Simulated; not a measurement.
The calculation used an electronic-structure code, DFT PBE, scalar-relativistic, plane waves, PAW. Settings: cutoff 420 eV, Γ-centred meshes spaced at most about 0.3 Å⁻¹, and about 0.25 Å⁻¹ or finer for metals (2π included), Gaussian smearing. Spin is collinear in cells that carry moments; the others ran without spin or lost their moments.

All energies are static (0 K, no zero-point motion).

Two relaxed structures of ScAl3F:

1. (parallel moments up to 0.7 μB)

```
CELL_PARAMETERS angstrom
5.49344 0.00000 0.00000
0.00000 5.49344 0.00000
0.00000 0.00000 5.49344
ATOMIC_POSITIONS crystal
Sc 0.00000 0.00000 0.00000
Al 0.00000 0.00000 0.50000
Al 0.50000 0.00000 0.00000
Al 0.00000 0.50000 0.00000
F 0.50000 0.50000 0.50000
```

2. (no moments)

```
CELL_PARAMETERS angstrom
4.40078 0.00000 0.00000
0.00000 4.40078 0.00000
0.00000 0.00000 4.40078
ATOMIC_POSITIONS crystal
Sc 0.00000 0.00000 0.00000
Al 0.50000 0.00000 0.50000
Al 0.50000 0.50000 0.00000
Al 0.00000 0.50000 0.50000
F 0.50000 0.50000 0.50000
```

Problem. Which placement of the atoms is lower in energy, and by how much?

Solution. Cell 2 is lower, by 1.27 eV/atom. The two share one framework of sites and differ in which element sits where. Cell 1 has the antiperovskite type, space group Pm-3m (No. 221), 33.2 Å³/atom and no gap on its mesh; cell 2 has the antiperovskite type, space group Pm-3m (No. 221), 17.0 Å³/atom and no gap. The shortest distance is 2.75 Å (Sc–Al) in cell 1 and 2.20 Å (Al–F) in cell 2. Their magnetic states differ too. The denser one is the lower, and pressure would at first widen the difference. In cell 1, around Sc lie 6 Al at 2.75 Å; around Al lie 2 Sc at 2.75 Å, 4 F at 3.88 Å and 8 Al at 3.88 Å; around F lie 12 Al at 3.88 Å (long contacts). In cell 2, Sc is surrounded by 12 Al at 3.11 Å; Al is surrounded by 2 F at 2.20 Å, 4 Sc at 3.11 Å and 8 Al at 3.11 Å; F is surrounded by 6 Al at 2.20 Å. Both come from invented guesses.

A magnetic state wasn't ruled out in cells without spin, among them Pm-3m at 17.0 Å³/atom. Another magnetic order may lie lower.
